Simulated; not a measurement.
## Structure search: one Si4C candidate

All numbers below come from an electronic-structure code, DFT PBE, scalar-relativistic, plane waves, PAW. Cutoff 420 eV, Gaussian smearing, Γ-centred meshes. Cell and atoms relax first on a coarse mesh, the cell is then made exact in the group found at 0.06 to 0.08 Å, and last on a converged mesh; the steps can't lower the symmetry of their start. No spin polarisation.

The guess for Si4C was proposed by analogy with related compounds (R3m, No. 160). Its size is a guess.

```xyz
10
Lattice="1.7050 0.9844 13.9000 -1.7050 0.9844 13.9000 0.0000 -1.9688 13.9000" Properties=species:S:1:pos:R:3 pbc="T T T"
Si    0.0000    0.0000    8.3400
Si    0.0000    0.0000    6.2550
Si    0.0000    0.0000    0.0000
Si    0.0000    0.0000   25.0200
Si    0.0000    0.0000   16.6800
Si    0.0000    0.0000   14.5950
Si    0.0000    0.0000   33.3600
Si    0.0000    0.0000   31.2750
C     0.0000    0.0000   39.6150
C     0.0000    0.0000   22.9350
```

Energies over the elements count from the elements' standard structures at the same level, with no fitted energy shifts.

Question: Describe the relaxed structure.

Answer: The symmetry stays R3m (No. 160). The volume per atom grows by 15.2 %, from 14.0 to 16.1 Å³. The shortest distance goes from 2.08 Å (Si–C and Si–Si) to 1.89 Å (Si–C). Conventional cell: a = 3.539 Å, c = 44.580 Å. Around Si on its first site lie 3 C at 2.12 Å and 1 Si at 2.35 Å; Si on its second site has 4 Si at 2.26–2.35 Å; Si on its third site is surrounded by 1 C at 1.91 Å and 3 Si at 2.27 Å; Si on its fourth site is surrounded by 1 C at 1.89 Å and 3 C at 2.12 Å; C on its first site has 1 Si at 1.91 Å and 3 Si at 2.12 Å; 5 more sites not described.

```
Si C
1.0
     1.76963    1.02170   14.85994
    -1.76963    1.02170   14.85994
     0.00000   -2.04339   14.85994
Si C
8 2
Cartesian
  0.0000 0.0000 9.3947
  0.0000 0.0000 7.0414
  0.0000 0.0000 44.0412
  0.0000 0.0000 26.7086
  0.0000 0.0000 17.6386
  0.0000 0.0000 15.3041
  0.0000 0.0000 35.8038
  0.0000 0.0000 33.4609
  0.0000 0.0000 42.1268
  0.0000 0.0000 24.8140
```

Question: How does it come out in energy, and is it a metal?

Answer: The energy over the elements is +0.29 eV/atom and the gap on the 12×12×12 mesh of the 10-atom cell is 0 eV (a metal).

A positive value: parting into the elements would lower its energy.

The last run used Gaussian smearing of 0.10 eV. The reference form of C is held partly by dispersion forces, which this level lacks. A structure relaxed within its symmetry needn't be a true minimum. Another cell of the same search, in I4_1/a, lies 186 meV/atom lower, so this cell isn't the stable form at this level.

Wall times with 10 atoms in the input, where recorded: PBE single point (2 runs), 48 to 50 s each; PBE cell relaxation (3 runs), 42 s to 6.8 min each. They ran on one thread of Intel Xeon at 2.7 GHz. Launch command: `dft run input.yaml --threads 1 --pin off --max-ram 2560MiB --backend cpu --events-out ev --progress --plain --runs-dir out`. The times give a sense of scale, and aren't a controlled comparison. The hosts were shared, so the times are rough. The program was a development build.
